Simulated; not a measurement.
Level of theory: DFT PBE, scalar-relativistic, plane waves, PAW. Settings: cutoff 420 eV, Γ-centred meshes spaced at most about 0.3 Å⁻¹, and about 0.25 Å⁻¹ or finer for metals (2π included), Gaussian smearing. No spin polarisation.

Each guess is relaxed in cell and atoms at zero pressure, on a coarse mesh first where it starts far from rest and then on a converged one. The steps can't lower the symmetry of the start, but it can rise. Energies are static (0 K, no zero-point motion).

Two unrelaxed guesses for Hf₄WF:

Guess 1.

Space group P4/mmm (No. 123). a = 3.331 Å, b = 3.331 Å, c = 8.105 Å, α = 90.00°, β = 90.00°, γ = 90.00°
```json
{"atom": "Hf", "site": "2h", "symmetry": "4mm", "x": "0.5000", "y": "0.5000", "z": "0.1645"}
{"atom": "Hf", "site": "2g", "symmetry": "4mm", "x": "0.0000", "y": "0.0000", "z": "0.6654"}
{"atom": "W", "site": "1a", "symmetry": "4/mmm", "x": "0.0000", "y": "0.0000", "z": "0.0000"}
{"atom": "F", "site": "1d", "symmetry": "4/mmm", "x": "0.5000", "y": "0.5000", "z": "0.5000"}
```

Guess 2.

Space group F-43m (No. 216). a = 7.359 Å, b = 7.359 Å, c = 7.359 Å, α = 90.00°, β = 90.00°, γ = 90.00°
```json
{"atom": "Hf", "site": "16e", "symmetry": ".3m", "x": "0.1242", "y": "0.3758", "z": "0.6242"}
{"atom": "W", "site": "4b", "symmetry": "-43m", "x": "0.5000", "y": "0.0000", "z": "0.0000"}
{"atom": "F", "site": "4c", "symmetry": "-43m", "x": "0.2500", "y": "0.2500", "z": "0.2500"}
```

Task: Do they relax into the same structure? If not, which is lower?

Result: No. Guess 1 ends lower, by 1.10 eV/atom. Guess 1: P4/mmm at 15.0 Å³/atom → P4/mmm at 19.2 Å³/atom; Guess 2: F-43m at 16.6 Å³/atom → F-43m at 21.2 Å³/atom. Counting Hf or W atoms around F (for each partner element, those within 1.25 times its shortest distance or 1.15 times the sum of covalent radii, where it is the nearest in units of that sum or under 1.3; the shortest distance is added where it is long for a bond), the end of guess 1 has F 8 from 2.9 Å and the end of guess 2 has F 12 from 3.3 Å. End of guess 1. Conventional cell: a = 3.205 Å, c = 11.241 Å. Hf on its first site is surrounded by 4 W at 2.87 Å, 8 Hf at 3.09–3.21 Å and 1 Hf at 3.51 Å; W has 8 Hf at 2.87 Å and 4 W at 3.21 Å; F has 8 Hf at 2.87 Å and 4 F at 3.21 Å; 1 more site not described. End of guess 2. Conventional cell: a = 7.977 Å. Hf has 6 Hf at 2.75–2.89 Å, 3 W at 3.30 Å and 3 F at 3.31 Å; W has 12 Hf at 3.30 Å and 4 F at 3.45 Å; around F lie 12 Hf at 3.31 Å and 4 W at 3.45 Å (long contacts).

Ends held by symmetry can be saddle points. These runs have no spin–orbit coupling, which can matter for Hf and W. A magnetic state wasn't ruled out in cells without spin, among them P4/mmm, F-43m.
